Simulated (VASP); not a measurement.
# GaAs, Bader charges: which settings are enough?

GaAs, F-43m (no. 216), 2 atoms in the cell. PBE, Bader analysis of the density; PAW potentials As, Ga_d (PBE set). VASP 6.6.1.

Wanted: Bader charges within 0.02 e; Bader volumes within 2 %.

Bader charges: positive where electrons are lost; found after the run by Yu and Trinkle's weights, with regions from AECCAR0 + AECCAR2 (from CHGCAR where LAECHG is off, as in the naive input) and electrons from CHGCAR.

POSCAR:
```
GaAs
1.0
    0.0000000000      2.8268500000      2.8268500000
    2.8268500000      0.0000000000      2.8268500000
    2.8268500000      2.8268500000      0.0000000000
As Ga
1 1
Direct
    0.7500000000      0.7500000000      0.7500000000
    0.0000000000      0.0000000000      0.0000000000
```

The series start from Fine FFT grid: 64 × 64 × 64; Cutoff ENCUT (eV): 500; k mesh: 7 × 7 × 7; PREC: Accurate. Each series keeps the choices made before it, and each single choice may use up half of a tolerance.

## Fine FFT grid

| Fine FFT grid | Bader charges, largest deviation (e) | Bader volumes, largest deviation against the largest value | SCF iterations | Time (s) |
|---|---|---|---|---|
| 36 × 36 × 36 | 0.017 | 0.52 % | 12 | 5.4 |
| 48 × 48 × 48 | 0.010 | 0.32 % | 12 | 5.9 |
| 64 × 64 × 64 | 0.006 | 0.19 % | 12 | 7.3 |
| 90 × 90 × 90 | 0.002 | 0.075 % | 12 | 11 |
| 126 × 126 × 126 (reference) | 0.000 | 0 % | 12 | 23 |

Chosen: 64 × 64 × 64, the loosest value from which every tighter one stays within half of the tolerance.

## Cutoff ENCUT (eV)

| Cutoff ENCUT (eV) | Bader charges, largest deviation (e) | Bader volumes, largest deviation against the largest value | SCF iterations | Time (s) |
|---|---|---|---|---|
| 300 | 0.013 | 0.15 % | 12 | 4.8 |
| 400 | 0.005 | 0.021 % | 12 | 6.2 |
| 500 | 0.001 | 0.0071 % | 12 | 7.3 |
| 700 (reference) | 0.000 | 0 % | 12 | 9.2 |

Chosen: 400.

## k mesh

| k mesh | Bader charges, largest deviation (e) | Bader volumes, largest deviation against the largest value | SCF iterations | Time (s) |
|---|---|---|---|---|
| 3 × 3 × 3 | 0.092 | 1.9 % | 12 | 3.5 |
| 5 × 5 × 5 | 0.019 | 0.4 % | 12 | 4.5 |
| 7 × 7 × 7 | 0.005 | 0.1 % | 12 | 6.2 |
| 9 × 9 × 9 | 0.001 | 0.029 % | 12 | 8.0 |
| 12 × 12 × 12 (reference) | 0.000 | 0 % | 12 | 14 |

Chosen: 7 × 7 × 7.

## PREC

| PREC | Bader charges, largest deviation (e) | Bader volumes, largest deviation against the largest value | SCF iterations | Time (s) |
|---|---|---|---|---|
| Accurate | 0.000 | 0 % | 12 | 6.2 |
| Normal | 0.000 | 0 % | 12 | 4.3 |

Chosen: Accurate; Normal would be accurate enough too and is faster here.

## All choices together

| Input | Bader charges, largest deviation (e) | Bader volumes, largest deviation against the largest value | Time (s) |
|---|---|---|---|
| pseudo valence density as the reference, default grid (naive) | 0.009 | 0.33 % | 4.1 |
| chosen settings | 0.006 | 0.096 % | 6.2 |
| reference settings throughout | 0.000 | 0 % | 41 |

The tolerance is met.

Values of the reference run: Bader charges: -0.6712, 0.6712 e; Bader volumes: 28.05, 17.13 Å³.

## The input

INCAR:
```
PREC = Accurate
ENCUT = 400
EDIFF = 1E-6
ISMEAR = 0
SIGMA = 0.02
LASPH = True
LREAL = False
ALGO = Normal
NELM = 120
LWAVE = False
LCHARG = True
NBANDS = 16
KPAR = 2
GGA = PE
LAECHG = True
LORBIT = 11
NGXF = 64
NGYF = 64
NGZF = 64
```

KPOINTS:
```
Automatic mesh
0
Gamma
  7 7 7
  0 0 0
```

Commands:
```
cat potpaw_PBE.64/As/POTCAR potpaw_PBE.64/Ga_d/POTCAR > POTCAR
mpirun -np 2 vasp_std > vasp.out
# then, outside VASP: Bader regions from AECCAR0 + AECCAR2, electrons from CHGCAR
```

The naive input happens to agree within the tolerance here, in 4.1 s.

Limits: the charges usually drift with the spacing of the fine grid, so the finest grid run can still be off by some thousandths to hundredths of an electron.

The chosen input took VASP 6.6.1 6.2 s on 2 cores (AMD EPYC 9R45 (Zen 5)), a shared host.

## An input that fails: density file switched off

It ends without the result that was asked for.

Changes against the starting input:
```
- LCHARG = True
+ LCHARG = False
```
